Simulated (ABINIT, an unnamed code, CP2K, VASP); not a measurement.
One calculation of ZrAs, 4 ways

```
CELL_PARAMETERS angstrom
2.94855 0.00000 0.00000
-1.47428 2.55352 0.00000
0.00000 0.00000 5.81008
ATOMIC_POSITIONS crystal
Zr 0.00000 0.00000 0.38863
As 0.00000 0.00000 0.98608
```

The cell comes from a database or a generator and needn't be the stable form of this composition.

Alike in all runs: task single point; functional PBE; k mesh 10 × 10 × 5; occupations fermi-dirac, width 0.05 eV; no spin polarisation; no spin-orbit coupling. Pressure is positive in compression and, in plane waves, holds the error of the finite cutoff, which the unnamed code's Pulay term estimates and takes out.

| program and potentials | plane-wave cutoff (eV) | notes | pressure (GPa) | largest force (eV/Å) |
| --- | --- | --- | --- | --- |
| ABINIT, JTH PAW PBE v2.0 | 463 | 13.5 valence electrons an atom on average | 16.06 | 4.939 |
| CP2K, POTENTIAL_UZH Zr GTH-PBE-q12, As GTH-PBE-q5; TZVP-MOLOPT-PBE-GTH basis | - | atomic basis; 8.5 valence electrons an atom on average | 16.94 | 5.106 |
| VASP, PBE PAW files As, Zr_sv, 520 eV | 520 | 8.5 valence electrons an atom on average | 16.20 | 4.953 |
| unnamed code, unnamed-code PAW (earlier soft set) | 420 | 13.5 valence electrons an atom on average | 16.05 | 4.919 |

Force on atom 1 (Zr), eV/Å:

| program and potentials | x | y | z |
| --- | --- | --- | --- |
| ABINIT, JTH PAW PBE v2.0 | 0.000 | 0.000 | 4.939 |
| CP2K, POTENTIAL_UZH Zr GTH-PBE-q12, As GTH-PBE-q5; TZVP-MOLOPT-PBE-GTH basis | 0.000 | 0.000 | 5.106 |
| VASP, PBE PAW files As, Zr_sv, 520 eV | 0.000 | 0.000 | 4.953 |
| unnamed code, unnamed-code PAW (earlier soft set) | 0.000 | 0.000 | 4.919 |

The pressure spans 16.05 (unnamed code, unnamed-code PAW (earlier soft set)) to 16.94 GPa (CP2K, POTENTIAL_UZH Zr GTH-PBE-q12, As GTH-PBE-q5; TZVP-MOLOPT-PBE-GTH basis). The cell lies far from this level's equilibrium. The atoms of the given cell lie far from their minimum at this level. Rows in atomic bases carry the error of their basis and grid, which can be large.

Differences between rows come from potentials, basis sets and numerical settings, since the functional is the same but for its coding. Runs on potential files found faulty are left out.

Cost of the runs:

- unnamed code: 3.4 s of wall time on 1 thread of an Intel Xeon at 2.3 GHz, started by `dft run input.yaml --threads 1 --pin off --max-ram 3584MiB --backend cpu --events-out ev --progress --plain --runs-dir out`.
- ABINIT: on 1 thread of an Arm Neoverse V1, started by `abinit run.abi > log 2>&1`.
- CP2K: on 1 thread of an Arm Neoverse V1, started by `OMP_NUM_THREADS=1 cp2k.psmp -i zras_scf.inp -o zras_scf.out`.
- VASP: on 1 core of an AMD EPYC 7R43 (Zen 3), started by `mpirun -np 1 vasp_std > vasp.out`.

Time is that of a single run on a shared host, so it is rough. A run may also have computed things that aren't shown. The unnamed code was a development build.
